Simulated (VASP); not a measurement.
# GaAs: ion-clamped dielectric tensor

GaAs, F-43m (no. 216), 2 atoms in the cell. PBEsol, ion-clamped dielectric tensor and Born charges; PAW potentials As, Ga_d (PBE set).

Geometry: relaxed with this functional.

## Input

INCAR:
```
SYSTEM = GaAs
PREC = Accurate
ENCUT = 460
EDIFF = 1E-8
ISMEAR = 0
SIGMA = 0.02
LREAL = .FALSE.
LASPH = .TRUE.
ALGO = Normal
NELM = 120
LWAVE = .FALSE.
LCHARG = .FALSE.
GGA = PS
LEPSILON = .TRUE.
KPAR = 2
```

KPOINTS:
```
Automatic mesh
0
Gamma
  14 14 14
  0 0 0
```

POSCAR:
```
GaAs
1.0
    0.0000000000      2.8316307741      2.8316307741
    2.8316307741      0.0000000000      2.8316307741
    2.8316307741      2.8316307741      0.0000000000
As Ga
1 1
Direct
    0.7500000000      0.7500000000      0.7500000000
    0.0000000000      0.0000000000      0.0000000000
```

Commands:
```
cat potpaw_PBE.64/As/POTCAR potpaw_PBE.64/Ga_d/POTCAR > POTCAR
mpirun -np 2 vasp_std > vasp.out
```

## Result

- Ion-clamped dielectric constant, mean: 18.90
- Refractive index at zero frequency, mean: 4.35

Ion-clamped dielectric tensor:

|  | x | y | z |
|---|---|---|---|
| x | 18.90 | 0.00 | -0.00 |
| y | 0.00 | 18.90 | -0.00 |
| z | 0.00 | 0.00 | 18.90 |

Born effective charges (e):

| atom | xx | yy | zz | largest off-diagonal |
|---|---|---|---|---|
| As1 | -2.14 | -2.14 | -2.14 | 0.00 |
| Ga2 | 2.14 | 2.14 | 2.14 | 0.00 |

Limits: this functional's small gap, on a mesh that holds the zone centre, inflates the dielectric response, so the values lie over the material's own; the cell was relaxed beforehand at a higher cutoff and on a dense mesh; whether these settings would do for relaxing it wasn't tried.

VASP 6.6.1 took 339 s on 2 cores (Intel Xeon Platinum 8488C (Sapphire Rapids)), a shared host.
